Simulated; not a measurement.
Theory: DFT PBE, scalar-relativistic, plane waves, PAW. Settings: cutoff 420 eV, Γ-centred meshes spaced at most about 0.3 Å⁻¹, and about 0.25 Å⁻¹ or finer for metals (2π included), Gaussian smearing. No spin polarisation.

These are static total energies at zero pressure.

Two relaxed structures of Zn2Sb3O2:

A.

```cif
data_structure
_symmetry_space_group_name_H-M 'P4mm'
_symmetry_Int_Tables_number 99
_cell_length_a 3.0238
_cell_length_b 3.0238
_cell_length_c 14.6557
_cell_angle_alpha 90.000
_cell_angle_beta 90.000
_cell_angle_gamma 90.000
_cell_volume 134.00
loop_
_atom_site_label
_atom_site_type_symbol
_atom_site_symmetry_multiplicity
_atom_site_Wyckoff_symbol
_atom_site_fract_x
_atom_site_fract_y
_atom_site_fract_z
_atom_site_occupancy
Zn1 Zn 1 a 0.00000 0.00000 0.01402 1
Zn2 Zn 1 b 0.50000 0.50000 0.16029 1
Sb1 Sb 1 b 0.50000 0.50000 0.79227 1
Sb2 Sb 1 b 0.50000 0.50000 0.37814 1
Sb3 Sb 1 b 0.50000 0.50000 0.58568 1
O1 O 1 a 0.00000 0.00000 0.15793 1
O2 O 1 b 0.50000 0.50000 0.00766 1
```

B.

```cif
data_structure
_symmetry_space_group_name_H-M 'I4/mmm'
_symmetry_Int_Tables_number 139
_cell_length_a 4.0500
_cell_length_b 4.0500
_cell_length_c 19.4057
_cell_angle_alpha 90.000
_cell_angle_beta 90.000
_cell_angle_gamma 90.000
_cell_volume 318.31
loop_
_atom_site_label
_atom_site_type_symbol
_atom_site_symmetry_multiplicity
_atom_site_Wyckoff_symbol
_atom_site_fract_x
_atom_site_fract_y
_atom_site_fract_z
_atom_site_occupancy
Zn1 Zn 4 e 0.00000 0.00000 0.24119 1
Sb1 Sb 4 e 0.00000 0.00000 0.07304 1
Sb2 Sb 2 b 0.50000 0.50000 0.00000 1
O1 O 4 d 0.00000 0.50000 0.25000 1
```

Question: Which would you expect to be lower, and how large is the difference?

Answer: A is lower, by 107 meV/atom. A has space group P4mm (No. 99), 19.1 Å³/atom and no gap on its mesh; B has space group I4/mmm (No. 139), 22.7 Å³/atom and no gap. Counting Sb or Zn atoms around O (for each partner element, those within 1.25 times its shortest distance or 1.15 times the sum of covalent radii, where it is the nearest in units of that sum or under 1.3), A has O 5 and B has O 4. A holds Sb–Sb nets (shortest 3.02 Å); B holds Sb–Sb pairs (shortest 2.83 Å). Both come from invented guesses. The lowest form computed isn't among them: it has space group P3m1 (No. 156), 19.4 Å³/atom and lies 74 meV/atom below the best shown.

No dispersion correction is applied, so the spacing and binding between layers, chains or molecules are poorly described (P4mm), and this can change margins and order among such cells. Spin–orbit coupling, which can matter for Sb, is left out. In P4mm, I4/mmm an odd number of electrons in the primitive cell allows no gap without spin; a larger cell or a magnetic state could open one. Cells relaxed within their symmetry can be saddle points. Some types were kept out of the candidates beforehand, so the set may lack a known form.
